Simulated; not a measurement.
# ZnS2: properties of a relaxed candidate

The task, for ZnS2: see whether it has a gap, which orbitals make up the states near it and how charge is shared.

Method: DFT PBE, scalar-relativistic, plane waves, PAW.

**1. The starting structure**

It takes space group I4/mmm (No. 139, tetragonal). Conventional cell: a = 4.701 Å, b = 4.701 Å, c = 4.975 Å, α = 90.00°, β = 90.00°, γ = 90.00°. Zn (site symmetry 4/mmm) has 8 S at 2.66 Å as nearest neighbours. S (site symmetry -4m2) has 2 S at 2.49 Å and 4 Zn at 2.66 Å as nearest neighbours.

Coordinates:

```cif
data_structure
_symmetry_space_group_name_H-M 'I4/mmm'
_symmetry_Int_Tables_number 139
_cell_length_a 4.7007
_cell_length_b 4.7007
_cell_length_c 4.9754
_cell_angle_alpha 90.000
_cell_angle_beta 90.000
_cell_angle_gamma 90.000
_cell_volume 109.94
loop_
_atom_site_label
_atom_site_type_symbol
_atom_site_symmetry_multiplicity
_atom_site_Wyckoff_symbol
_atom_site_fract_x
_atom_site_fract_y
_atom_site_fract_z
_atom_site_occupancy
Zn1 Zn 2 b 0.00000 0.00000 0.50000 1
S1 S 4 d 0.50000 0.00000 0.25000 1
```

It is the end of an earlier relaxation with the same method, from a generated guess; it is a trial structure. At a tolerance of 0.05 Å it has space group I4/mmm (No. 139); it has 18.32 Å³/atom, an uncorrected energy of +0.11 eV/atom over the elements.

**2. Static run: bands, density of states and charges**

Input file input.yaml:

```yaml
crystal:
  lattice:
    - [-2.3503307507, 2.3503307507, 2.4876866714]
    - [2.3503307507, -2.3503307507, 2.4876866714]
    - [2.3503307507, 2.3503307507, -2.4876866714]
  atoms:
    - { symbol: Zn, position: [0.5, 0.5, 0.0] }
    - { symbol: S, position: [0.25, 0.75, 0.5] }
    - { symbol: S, position: [0.75, 0.25, 0.5] }
basis:
  ecutwfc: 420
kpoints:
  mp_grid: { grid: [14, 14, 14] }
  band_path:
    path:
      - [[0.0, 0.0, 0.0], [0.0, 0.0, 0.5], [0.25, 0.25, 0.25], [0.0, 0.5, 0.0], [0.0, 0.0, 0.0], [0.5, 0.5, -0.5], [0.473155, 0.526845, -0.473155]]
      - [[-0.473155, 0.473155, 0.473155], [0.0, 0.0, 0.0]]
      - [[0.0, 0.0, 0.5], [-0.44630999, 0.44630999, 0.5]]
      - [[0.5, 0.5, -0.44630999], [0.5, 0.5, -0.5]]
    npoints: 14
hamiltonian:
  xc: pbe
scf:
  occupations: { method: gaussian, width: 0.1 }
  n_extra_bands: 7
output:
  forces: true
  stress: true
  eigenvalues: true
  populations: true
  dos: { projected: true, de: 0.02, nscf_kmesh: { grid: [17, 17, 17] } }
  bader: true
  write_density: true
  write_potential: true
  elf: true
  volumetric_format: npy
```

Launch:

```
$ dft run input.yaml --threads 1 --pin off --max-ram 2560MiB --backend cpu --events-out ev --progress --plain --runs-dir out
```

The program printed:

```text
Warning: RAYON_NUM_THREADS=1 ignored (pool sized by the plan → 1); use --threads N
scf.n_extra_bands = 7 over 12 filled bands (N_el = 24.0): the run solves 19 bands
Engine: dft, aarch64-unknown-linux-gnu
Pseudopotentials: kind: paw
Pseudopotential: Zn, paw, valence charge 12, recommended cutoff 420 eV (normal), Zn.paw
Pseudopotential: S, paw, valence charge 6, recommended cutoff 420 eV (normal), S.paw
Functional definition: PBE
  parameter kappa = 0.804
  parameter beta = 0.06672455060314922
  exchange = pbe_x(kappa = kappa, mu = beta*pi^2/3)
  correlation = pbe_c(beta = beta)
Crystal: 3 atoms, lattice volume = 54.968 Å³
Basis set: ecut = 420 eV, 1073 PW (Γ), exchange–correlation on 60×60×60 points (8 copies of the dense FFT grid, shifted against one another)
Bands: 19, of which v1, the nominal top of the filled ones, is band 12 counted from 1 (11 counted from 0)
Symmetry: 16 space group operations
Space group: I4/mmm (ITA 139), of the structure as read, at distance tolerance 3.8e-5 Å
k-points: 244 of 2744
Non-local potential: Zn, projectors of the file, l = 0: 2, l = 1: 2, l = 2: 3, l = 3: 1
Non-local potential: S, projectors of the file, l = 0: 2, l = 1: 2, l = 2: 2
PAW form: soft (Blöchl's): semilocal exchange-correlation on the pseudo side does not see the compensation charge
PAW one-centre angular grid: Zn, 590 points (default); XC on 64 Gauss nodes
PAW one-centre angular grid: S, 110 points (default); XC on 64 Gauss nodes
Initial density: superposition of atomic densities (neutral atoms: chi_scale 0, normalization atom), corrected by the library's trained network
Initial wavefunctions: pseudopotential atomic-orbital guess
Functional: x = pbe(κ = 0.804, μ = 0.2195149727645171), c = pbe(β = 0.06672455060314922)
SCF iter   1: F=—  HF=-5122.836064 eV  |F-HF|=—  |Δ(HF+E_count)|=         —  Δρ=3.34e-3  dr2=4.43e-3  ethr=1.77e-3  ⟨swp⟩=5.2  Hψ=24258  notcnv=0  defer=63
preconditioner: auto → LDOS  [metal: Δε(μ)=0.005 eV  Ē_g=12.335 eV  σ=0.100 eV  W_gap=0.03  n_scr=12 (ndim 8)  ℏωp=24.5 eV  f_vac=0.026  D(μ)=1.16/eV (n_scr^D=12)  β→1.0]
SCF iter   2: F=—  HF=-5122.836628 eV  |F-HF|=—  |Δ(HF+E_count)|=   5.64e-4  Δρ=2.25e-3  dr2=1.46e-3  ethr=1.85e-5  ⟨swp⟩=2.1  Hψ=9862  notcnv=0  defer=186
SCF iter   3: F=—  HF=-5122.836100 eV  |F-HF|=—  |Δ(HF+E_count)|=   5.28e-4  Δρ=1.28e-3  dr2=5.26e-4  ethr=6.08e-6  ⟨swp⟩=2.0  Hψ=6660  notcnv=0  defer=186
SCF iter   4: F=—  HF=-5122.835823 eV  |F-HF|=—  |Δ(HF+E_count)|=   2.78e-4  Δρ=3.35e-4  dr2=3.59e-5  ethr=2.19e-6  ⟨swp⟩=2.0  Hψ=5659  notcnv=0  defer=186
SCF iter   5: F=—  HF=-5122.835804 eV  |F-HF|=—  |Δ(HF+E_count)|=   1.89e-5  Δρ=4.39e-5  dr2=6.48e-7  ethr=1.49e-7  ⟨swp⟩=2.1  Hψ=6058  notcnv=0  defer=186
SCF iter   6: F=-5122.835804 eV  HF=-5122.835804 eV  |F-HF|=9.22e-10  |Δ(HF+E_count)|=   4.06e-8  Δρ=2.64e-6  dr2=2.68e-9  ethr=4.17e-10  ⟨swp⟩=12.6  Hψ=33385  notcnv=0
SCF 1 converged in 6 iterations: F = -5122.835804 eV  dr2 = 2.68e-9
NSCF: frozen V_eff on 130 k-points
NSCF: frozen V_eff on 405 k-points
SCF converged after 6 iterations
Free energy (F): -5122.835804 eV
Harris-Foulkes:  -5122.835804 eV  (|F-HF|=9.22e-10)
Internal energy: -5122.829866 eV  (E = F + TS)
E sigma→0 (E₀):  -5122.832835 eV
Entropy (-TS):   -0.005938 eV (-1.979 meV/atom)
Fermi energy:    7.417684 eV
--- Per-component energies (eV) ---
  E_band       = 25.160594
  E_kinetic    = 341.235387
  E_local      = -2085.434663  (includes V_loc(G=0)·N_el)
  E_nonlocal   = 675.907537
  E_hartree    = 865.307202
  E_xc         = -328.946903
  E_vxc        = -223.713064  (∫ρ·V_xc dr)
  E_paw        = -3032.163511  (= ΣΔE_a)
  E_vpaw       = -413.447063  (= ΣTr[D̂ρ^β])
  E_aug_tail   = -0.000358  (compensation charges beyond the density's cutoff)
  E_ewald      = -1558.734558
  E_smearing   = -0.005938  (= −TS)
  E_closure    = -0.000000  (closes the sum)
  Σ components = -5122.835804   (vs F -5122.835804, Δ=0.00e0)
--- Forces (eV/Å), atoms counted from 1 ---
  atom   1  Zn    -0.00000000    -0.00000000    -0.00000000
  atom   2  S     -0.00000000     0.00000000     0.00000000
  atom   3  S     -0.00000000     0.00000000     0.00000000
  max |Σ_I F_I| component: 1.04e-17 eV/Å
--- Stress (GPa, compression-positive) ---
        0.031943       0.000000       0.000000
        0.000000       0.031943       0.000000
        0.000000       0.000000      -0.003143
  P = ⅓ Tr σ = 0.0202 GPa (0.202 kbar)
--- Band table (eV; the first three rows and the last of 244) ---
  k-point 0: bands = ["-7.7659", "-2.5465", "-0.1064", "0.2847", "0.2847", "0.5271", "0.5995", "2.5276", "5.0185", "5.0185", "5.9028", "5.9028", "7.6499", "10.8285", "11.0816", "11.0816", "12.1107", "13.1601", "15.9159"]
  k-point 1: bands = ["-7.7294", "-2.6025", "-0.0962", "0.2961", "0.3309", "0.5239", "0.5979", "2.4433", "4.5401", "5.0887", "5.7875", "5.9902", "8.0640", "10.9452", "11.0096", "11.2290", "12.2285", "13.3502", "16.1126"]
  k-point 2: bands = ["-7.6238", "-2.7482", "-0.0651", "0.3290", "0.4476", "0.5116", "0.5939", "2.2224", "3.6021", "5.2738", "5.4941", "6.2453", "8.7766", "10.8749", "11.1887", "11.6535", "12.6331", "13.8982", "16.6282"]
  k-point 243: bands = ["-6.2610", "-3.9680", "-0.4436", "0.5036", "0.5036", "0.6133", "0.8570", "1.1071", "1.9534", "1.9534", "6.7211", "8.0062", "8.0062", "11.9671", "13.5137", "15.2616", "15.2616", "15.8464", "16.6535"]
--- Löwdin populations: 3 sites ---
  site symbol       q [e]
     0     Zn     10.7127
     1      S      6.5134
     2      S      6.5134
  spilling = 0.010851 (of n_electrons = 24.000000)
--- Bader charges: 3 sites ---
  site symbol  charge [e]  shift [e]
     0     Zn      0.9788     0.0034
     1      S     -0.4894     0.0017
     2      S     -0.4894     0.0017
  estimated error of the sums over rays = 2.3e-4 e
```

Wall time 50 s (1 thread of Arm Neoverse V1, shared host); peak memory 0.53 GiB.

Site by site:

| atom | Löwdin electrons | Bader charge (e) | Bader volume (Å³) |
| --- | --- | --- | --- |
| Zn1 | 10.71 | +0.98 | 12.2 |
| S2 | 6.51 | -0.49 | 21.4 |
| S3 | 6.51 | -0.49 | 21.4 |

The Löwdin counts miss 0.26 of the 24 electrons, which the atomic orbitals do not span, so they are no charges.

From bands.tsv, the levels nearest the Fermi level at the path's corners, in eV from the Fermi level:

```
point  band 8  band 9  band 10  band 11  band 12  band 13  band 14  band 15
    Γ   -4.89   -2.40    -2.40    -1.51    -1.51     0.23     3.41     3.66
    X   -6.46   -6.41    -3.21    -1.14     0.76     1.85     4.35     4.75
    P   -6.41   -4.64    -1.52    -1.52    -0.45    -0.28     4.71     5.87
    N   -4.18   -3.46    -3.13    -2.13    -1.69    -1.42     3.62     5.62
    Γ   -4.89   -2.40    -2.40    -1.51    -1.51     0.23     3.41     3.66
    M   -6.31   -5.46    -5.46    -0.70     0.59     0.59     4.55     6.10
    S   -6.32   -5.45    -5.44    -0.64     0.53     0.56     4.55     6.17
   S0   -6.32   -5.45    -5.44    -0.64     0.53     0.56     4.55     6.17
    Γ   -4.89   -2.40    -2.40    -1.51    -1.51     0.23     3.41     3.66
    X   -6.46   -6.41    -3.21    -1.14     0.76     1.85     4.35     4.75
    R   -6.32   -5.51    -5.34    -0.58     0.43     0.59     4.54     6.23
    G   -6.32   -5.51    -5.34    -0.58     0.43     0.59     4.54     6.23
    M   -6.31   -5.46    -5.46    -0.70     0.59     0.59     4.55     6.10
```

Counts of states by energy window (eV from the Fermi level), total and by projection:

| from | to | total | Zn 4s | Zn 3d | S 3p |
| --- | --- | --- | --- | --- | --- |
| -8 | -7 | 4.19 | 0.05 | 3.58 | 0.53 |
| -7 | -6 | 6.58 | 0.14 | 5.87 | 0.49 |
| -6 | -5 | 1.36 | 0.15 | 0.16 | 0.97 |
| -5 | -4 | 1.36 | 0.09 | 0.09 | 1.07 |
| -4 | -3 | 1.61 | 0.04 | 0.06 | 1.40 |
| -3 | -2 | 1.78 | 0.03 | 0.06 | 1.56 |
| -2 | -1 | 1.78 | 0.02 | 0.06 | 1.62 |
| -1 | 0 | 1.34 | 0.05 | 0.02 | 1.19 |
| 0 | 1 | 1.01 | 0.15 | 0.01 | 0.77 |
| 1 | 2 | 0.74 | 0.26 | 0.00 | 0.37 |
| 2 | 3 | 1.08 | 0.41 | 0.00 | 0.50 |
| 3 | 4 | 1.05 | 0.23 | 0.00 | 0.56 |
| 4 | 5 | 1.08 | 0.05 | 0.00 | 0.29 |
| 5 | 6 | 1.50 | 0.03 | 0.00 | 0.06 |

A further 4 or so states lie below the table's range.

Axes a, b and c in the maps are those of this run's conventional cell (a, b, c = 4.701, 4.701, 4.975 Å).

Density in a lattice plane of the grid's cell (edges 4.70 and 4.98 Å, at 0.000 of the third edge), which holds Zn and S.

Ten even steps from '0' (0.01 e/Å³) to '9' (39.56 e/Å³):
```
0000000000000000000000
0000000000000000000000
0000000000000000000000
0000000000000000000000
0000000000000000000000
0000000000000000000000
0000000000000000000000
1000000000000000000000
6310000000000000000013
9720000000000000000027
6310000000000000000013
1000000000000000000000
0000000000000000000000
0000000000000000000000
0000000000000000000000
0000000000000000000000
0000000000000000000000
0000000000000000000000
0000000000000000000000
0000000000000000000000
```
Columns run along the first of these edges and rows up along the second, over one cell in 22 and 20 even steps from the bottom left corner. Atoms in the plane (fractional): Zn at (0.00, 0.50), S at (0.50, 0.25), S at (0.50, 0.75).

ELF in the same plane.

Values, 12 rows by 12 columns:
```
0.01 0.02 0.08 0.32 0.57 0.70 0.72 0.70 0.57 0.32 0.08 0.02
0.06 0.07 0.21 0.67 0.84 0.69 0.36 0.69 0.84 0.67 0.21 0.07
0.12 0.12 0.24 0.75 0.89 0.51 0.00 0.51 0.89 0.75 0.24 0.12
0.15 0.16 0.15 0.57 0.87 0.73 0.36 0.73 0.87 0.57 0.15 0.16
0.01 0.06 0.15 0.24 0.60 0.72 0.72 0.72 0.60 0.24 0.15 0.06
0.00 0.00 0.15 0.14 0.28 0.38 0.44 0.38 0.28 0.14 0.15 0.00
0.01 0.06 0.15 0.24 0.60 0.72 0.72 0.72 0.60 0.24 0.15 0.06
0.15 0.16 0.15 0.57 0.87 0.73 0.36 0.73 0.87 0.57 0.15 0.16
0.12 0.12 0.24 0.75 0.89 0.51 0.00 0.51 0.89 0.75 0.24 0.12
0.06 0.07 0.21 0.67 0.84 0.69 0.36 0.69 0.84 0.67 0.21 0.07
0.01 0.02 0.08 0.32 0.57 0.70 0.72 0.70 0.57 0.32 0.08 0.02
0.00 0.01 0.03 0.10 0.23 0.37 0.44 0.37 0.23 0.10 0.03 0.01
```
Columns run along the first of these edges and rows up along the second, over one cell in 12 and 12 even steps from the bottom left corner. Atoms in the plane (fractional): Zn at (0.00, 0.50), S at (0.50, 0.25), S at (0.50, 0.75).

Both are smooth fields of the valence electrons: close to the nuclei they are not physical.

The highest ELF values outside the cores: 0.90 in the shell around S, 0.8 Å from S.

**3. Changed: symmetry.detect false, xc rpbe**

Input file input.yaml:

```yaml
crystal:
  lattice:
    - [-2.3503307507, 2.3503307507, 2.4876866714]
    - [2.3503307507, -2.3503307507, 2.4876866714]
    - [2.3503307507, 2.3503307507, -2.4876866714]
  atoms:
    - { symbol: Zn, position: [0.5, 0.5, 0.0] }
    - { symbol: S, position: [0.25, 0.75, 0.5] }
    - { symbol: S, position: [0.75, 0.25, 0.5] }
  symmetry: { detect: false }
basis:
  ecutwfc: 420
kpoints:
  mp_grid: { grid: [14, 14, 14] }
hamiltonian:
  xc: rpbe
scf:
  occupations: { method: gaussian, width: 0.1 }
output:
  forces: true
  eigenvalues: true
  stress: true
```

Launch:

```
$ dft run input.yaml --threads 1 --pin off --max-ram 2560MiB --backend cpu --events-out ev --progress --plain --runs-dir out
```

The program printed (excerpt; [...] marks lines left out):

```text
Warning: RAYON_NUM_THREADS=1 ignored (pool sized by the plan → 1); use --threads N
[...]
Pseudopotentials: kind: paw
Pseudopotential: Zn, paw, valence charge 12, recommended cutoff 420 eV (normal), Zn.paw
Pseudopotential: S, paw, valence charge 6, recommended cutoff 420 eV (normal), S.paw
Functional definition: RPBE
[...]
Crystal: 3 atoms, lattice volume = 54.968 Å³
Basis set: ecut = 420 eV, 1073 PW (Γ), exchange–correlation on 60×60×60 points (8 copies of the dense FFT grid, shifted against one another)
Bands: 16, of which v1, the nominal top of the filled ones, is band 12 counted from 1 (11 counted from 0)
Symmetry: 1 space group operations
k-points: 1376 of 2744 (time reversal used)
[...]
SCF iter   1: F=—  HF=-5135.102212 eV  |F-HF|=—  |Δ(HF+E_count)|=         —  Δρ=6.17e-3  dr2=1.36e-2  ethr=1.77e-3  ⟨swp⟩=5.1  Hψ=119194  notcnv=0
[...]
SCF iter   6: F=-5135.099077 eV  HF=-5135.099077 eV  |F-HF|=1.17e-8  |Δ(HF+E_count)|=   3.78e-6  Δρ=2.54e-6  dr2=2.48e-9  ethr=4.17e-10  ⟨swp⟩=4.1  Hψ=105844  notcnv=0
[...]
SCF converged after 6 iterations
Free energy (F): -5135.099077 eV
[...]
E sigma→0 (E₀):  -5135.096290 eV
Entropy (-TS):   -0.005574 eV (-1.858 meV/atom)
Fermi energy:    7.531368 eV
[...]
--- Forces (eV/Å), atoms counted from 1 ---
  atom   1  Zn    -0.00000041    -0.00000028    -0.00000009
  atom   2  S     -0.00000016     0.00000006     0.00000045
  atom   3  S      0.00000022    -0.00000001    -0.00000039
[...]
--- Stress (GPa, compression-positive) ---
        2.488168       0.000000       0.000003
        0.000000       2.488173       0.000001
        0.000003       0.000001       2.331910
  P = ⅓ Tr σ = 2.4361 GPa (24.361 kbar)
--- Band table (eV; the first three rows and the last of 1376) ---
  k-point 0: bands = ["-7.6556", "-2.4370", "0.0145", "0.4063", "0.4063", "0.6535", "0.7188", "2.6334", "5.1225", "5.1225", "6.0012", "6.0012", "7.8848", "10.9869", "11.2541", "11.2541"]
[...]
```

Wall time 1.8 min (1 thread of Arm Neoverse V1, shared host); peak memory 1.4 GiB.

| run | ending | energy change | pressure (GPa) | gap (eV) | force (eV/Å) | cycles | time |
| --- | --- | --- | --- | --- | --- | --- | --- |
| step 2 | converged | - | 0.0 | 0.00 | 0.00 | 6 | 50 s |
| variant | converged | not comparable | 2.4 | 0.00 | 0.00 | 6 | 1.8 min |

After a change of functional the difference of the totals has no physical meaning; the pressure goes from 0.0 to 2.4 GPa. At this fixed cell a higher pressure means that this functional prefers a larger volume than the reference.

**4. Outcome**

| quantity | value |
| --- | --- |
| gap | none (metal) |
| states at the Fermi level | 1.14 per eV per cell |
| Bader charges | Zn +0.98, S -0.49 e |

**Reading.** It comes out metallic. Of the projected weight within 0.25 eV of the Fermi level, the largest part is S 3p (90 %). Bader charges reach 1.0 e, so charge transfer in this metal is moderate. The final runs have no spin polarisation, so no magnetic state was tried and one may lie lower.
